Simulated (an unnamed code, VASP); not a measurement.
**Two plane-wave programs on Cu3Au**

```
Au Cu
1.0
     3.78044    0.00000    0.00000
     0.00000    3.78044    0.00000
     0.00000    0.00000    3.78044
Au Cu
1 3
Direct
  0.00000 0.00000 0.00000
  0.00000 0.50000 0.50000
  0.50000 0.00000 0.50000
  0.50000 0.50000 0.00000
```

The cell was built by a generator and needn't be a form met in nature.

Alike in both runs: functional PBE; k mesh 9 × 9 × 9; no spin polarisation.

The unnamed code relaxed the structure, and its values are those at the end. VASP's run is a single point on that final structure, the one shown.

```csv
,VASP,unnamed code
version,VASP 6.6.1,unnamed code
potentials or method,"VASP PAW PBE potentials, release 64 (Au, Cu)",PAW plane waves
plane-wave cutoff (eV),520,420
occupations,"methfessel-paxton of order 1, width 0.2077 eV","cold, width 0.2077 eV"
valence electrons in the cell,44,76
```

The unnamed code gave:

| Property | Result |
| --- | --- |
| pressure (GPa) | 0.0 |

Task: Which values does VASP return?

Result: Pressure (GPa): 0.3.

The two sets of potentials don't hold the same shells in valence.

The runs have no spin-orbit coupling, so splittings on Au are missing.

Time and hardware:

|  | unnamed code | VASP |
| --- | --- | --- |
| wall time | 13 s | not given |
| run on | 2 threads | 1 core |
| processor | Intel Xeon 6975P-C (Granite Rapids) | Intel Xeon Platinum 8559C (Emerald Rapids) |
| launch command | `dft run input.yaml --threads 2 --pin off --max-ram 3584MiB --backend cpu --events-out ev --progress --plain --runs-dir out` | `mpirun -np 1 vasp_std > vasp.out` |

Each run was timed once on a host shared with other jobs, which can slow it. The unnamed code's time covers its whole relaxation, of 4 steps. The unnamed code was a development build.
